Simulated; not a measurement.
# 5 guesses for Lu3AlN4 and where they end

Method: DFT PBE, scalar-relativistic, plane waves, PAW. All cells share a 420 eV cutoff and Γ-centred k meshes spaced about 0.3 Å⁻¹ or finer (0.25 for metals, 2π included). No spin polarisation in the final relaxations.

Each guess was relaxed in cell and atoms at zero pressure, within the symmetry of its start. All energies are static (0 K, no zero-point motion). Coordination counts N atoms around Al and Lu (those within 1.25 times the shortest such distance or 1.15 times the sum of covalent radii; a plus sign parts nearer from farther groups; the shortest distance is added where it is long for a bond).

| guess | made from | start group | V start (Å³/atom) | end group | V end (Å³/atom) | coordination at the end | gap on mesh (eV) | E over the lowest end (meV/atom) |
| --- | --- | --- | --- | --- | --- | --- | --- | --- |
| 1 | Li3TaO4 type | I4/mmm | 13.6 | I4/mmm | 12.5 | Lu 6, Al 2+4 | 0.34 | 71 |
| 2 | a cell proposed by chemical analogy | P4/mmm | 15.2 | P4/mmm | 12.6 | Lu 6, Al 2+4 | 0.09 | 53 |
| 3 | Tb4CuPt3 type | Pm | 16.9 | Pmm2 | 12.6 | Lu 6, Al 1+4 | 0.38 | 36 |
| 4 | K3NaH4 type | Pm-3m | 16.7 | ? | ? | ? | ? | ? |
| 5 | a cell proposed by chemical analogy | R-3m | 15.2 | R-3m | 12.3 | Lu 6, Al 6 | 0.20 | 0 |

Guess 4 as it starts:

```
Lu Al N
1.0
     5.11669    0.00000    0.00000
     0.00000    5.11669    0.00000
     0.00000    0.00000    5.11669
Lu Al N
3 1 4
Direct
  0.00000 0.00000 0.50000
  0.00000 0.50000 0.00000
  0.50000 0.00000 0.00000
  0.50000 0.50000 0.50000
  0.00000 0.00000 0.00000
  0.50000 0.50000 0.00000
  0.50000 0.00000 0.50000
  0.00000 0.50000 0.50000
```

**Question.** Predict the end of this guess and its energy over the lowest end.

**Answer.** It ends in Lu and Al ordered on rock salt sites, space group Pm-3m (No. 221), with a = 4.655 Å, 12.6 Å³/atom and no gap. It lies 101 meV/atom over the lowest end, above guess 1 and so the highest of the set. Counting N atoms around Al and Lu, this end has Lu 6, Al 6 from 2.3 Å and the lowest (guess 5) has Lu 6, Al 6.

```xyz
8
Lattice="4.6552 0.0000 0.0000 0.0000 4.6552 0.0000 0.0000 0.0000 4.6552" Properties=species:S:1:pos:R:3 pbc="T T T"
Lu    0.0000    0.0000    2.3276
Lu    0.0000    2.3276    0.0000
Lu    2.3276    0.0000    0.0000
Al    2.3276    2.3276    2.3276
N     0.0000    0.0000    0.0000
N     2.3276    2.3276    0.0000
N     2.3276    0.0000    2.3276
N     0.0000    2.3276    2.3276
```

Formation energies are uncorrected and refer to the elements' standard structures at the same level (N₂ as a molecule).

**Question.** Is the lowest end bound against the elements?

**Answer.** Yes: its formation energy is −1.489 eV/atom. Whether it is stable depends on the other phases of the system, which aren't compared here.

Kohn–Sham gaps at this level usually fall short of measured ones. The zero gap of Pm-3m may come from the functional, which often closes small gaps, or the cell may be a true semimetal. With atoms moved at random, Pmm2 came back. Without a clear test, and held by symmetry: R-3m, P4/mmm, I4/mmm and Pm-3m. A lower structure may well exist outside this small set. Some candidate types were left out of the draw beforehand, so a known form may be missing.

Timing: 10 of the runs behind this (PBE cell relaxation; inputs of 8 atoms) needed 26 s to 7.6 min of wall time each (median 1.7 min), on one thread of AMD EPYC 7R43 (Zen 3). Launch command: `dft run input.yaml --threads 1 --pin off --max-ram 2560MiB --backend cpu --events-out ev --progress --plain --runs-dir out`. The hosts were shared with other jobs. The program was a development build.
